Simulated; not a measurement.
An input:

```yaml
crystal:
  lattice:
    - [3.6899620664, 0.0, 0.0]
    - [-1.8449810332, 3.1956008885, 0.0]
    - [0.0, 0.0, 5.7378025247]
  atoms:
    - { symbol: Tl, position: [0.3333333333, 0.6666666667, 0.25] }
    - { symbol: Tl, position: [0.6666666667, 0.3333333333, 0.75] }
hamiltonian:
  xc: rpbe
  pseudopotentials:
    kind: paw
    paw:
      Tl: "pseudopotentials/Tl.paw"
basis:
  ecutwfc: 420
  fft_grid_basis: typed
kpoints:
  mp_grid: { grid: [16, 16, 9], shift: [0, 0, 0] }
magnetization:
  spin_polarized: false
scf:
  occupations: { method: fermi_dirac, width: 0.1 }
```

Terminal output

```
Engine: dft, aarch64-unknown-linux-gnu
Pseudopotentials: kind: paw
Pseudopotential: Tl, paw, valence charge 13, recommended cutoff 420 eV (normal) 
Functional definition: RPBE
  parameter kappa = 0.804
  parameter beta = 0.06672455060314922
  exchange = rpbe_x(kappa = kappa, mu = beta*pi^2/3)
  correlation = pbe_c(beta = beta)
Crystal: 2 atoms, lattice volume = 67.658 Å³
Basis set: ecut = 420 eV, 1339 PW (Γ)
Bands: 17, of which v1, the nominal top of the filled ones, is band 13 counted from 1 (12 counted from 0)
Symmetry: 24 space group operations
Space group: P63/mmc (ITA 194), of the structure as read, at distance tolerance 4.1e-5 Å
k-points: 150 of 2304
Non-local potential: Tl, projectors of the file, l = 0: 2, l = 1: 2, l = 2: 2, l = 3: 1
PAW form: soft (Blöchl's): semilocal exchange-correlation on the pseudo side does not see the compensation charge
PAW frozen core: Tl, regenerated for the run's functional, and the local potential with it (the file was generated under x = pbe(κ = 0.804, μ = 0.2195149727645171), c = pbe(β = 0.06672455060314922))
PAW one-centre angular grid: Tl, 590 points (default); XC on 64 Gauss nodes
Initial density: superposition of atomic densities (neutral atoms: chi_scale 0, normalization atom), corrected by the library's trained network
Initial wavefunctions: pseudopotential atomic-orbital guess
Functional: x = rpbe, c = pbe(β = 0.06672455060314922)
SCF iter   1: F=—  HF=-22918.244648 eV  |F-HF|=—  |Δ(HF+E_count)|=         —  Δρ=1.92e-3  dr2=3.07e-3  ethr=1.77e-3  ⟨swp⟩=6.0  Hψ=12157  notcnv=0
SCF iter   2: F=—  HF=-22918.241802 eV  |F-HF|=—  |Δ(HF+E_count)|=   2.85e-3  Δρ=8.30e-4  dr2=6.65e-4  ethr=1.18e-5  ⟨swp⟩=2.7  Hψ=5701  notcnv=0
SCF iter   3: F=—  HF=-22918.241615 eV  |F-HF|=—  |Δ(HF+E_count)|=   1.87e-4  Δρ=2.27e-4  dr2=4.18e-5  ethr=2.56e-6  ⟨swp⟩=2.0  Hψ=4401  notcnv=0
SCF iter   4: F=—  HF=-22918.241626 eV  |F-HF|=—  |Δ(HF+E_count)|=   1.08e-5  Δρ=5.04e-5  dr2=2.74e-6  ethr=1.61e-7  ⟨swp⟩=3.0  Hψ=4528  notcnv=0
SCF iter   5: F=—  HF=-22918.241628 eV  |F-HF|=—  |Δ(HF+E_count)|=   1.85e-6  Δρ=2.25e-5  dr2=5.27e-7  ethr=1.05e-8  ⟨swp⟩=2.0  Hψ=3008  notcnv=0
SCF iter   6: F=-22918.241628 eV  HF=-22918.241628 eV  |F-HF|=2.57e-8  |Δ(HF+E_count)|=   5.10e-7  Δρ=6.16e-6  dr2=3.97e-8  ethr=3.85e-10  ⟨swp⟩=1.0  Hψ=7897  notcnv=0
SCF 1 converged in 6 iterations: F = -22918.241628 eV  dr2 = 3.97e-8
SCF converged after 6 iterations
Free energy (F): -22918.241628 eV
Harris-Foulkes:  -22918.241628 eV  (|F-HF|=2.57e-8)
Internal energy: -22918.205143 eV  (E = F + TS)
E sigma→0 (E₀):  -22918.223386 eV
Entropy (-TS):   -0.036485 eV (-18.243 meV/atom)
Fermi energy:    8.394689 eV
--- Per-component energies (eV) ---
  E_band       = -34.930344
  E_kinetic    = 665.535621
  E_local      = -1945.320618  (includes V_loc(G=0)·N_el)
  E_nonlocal   = 633.609741
  E_hartree    = 718.925695
  E_xc         = -461.549403
  E_vxc        = -282.454279  (∫ρ·V_xc dr)
  E_paw        = -20357.151913  (= ΣΔE_a)
  E_vpaw       = -544.156622  (= ΣTr[D̂ρ^β])
  E_aug_tail   = 0.000068  (compensation charges beyond the density's cutoff)
  E_ewald      = -2172.452370
  E_core_change = 0.198036  (= ΣΔE_core)
  E_smearing   = -0.036485  (= −TS)
  E_closure    = -0.000000  (closes the sum)
  Σ components = -22918.241628   (vs F -22918.241628, Δ=0.00e0)
```

Run time: a run of the calculation behind this (2 atoms in its input) took 3.1 s of wall time on 4 threads (processor not recorded). The program was a development build.
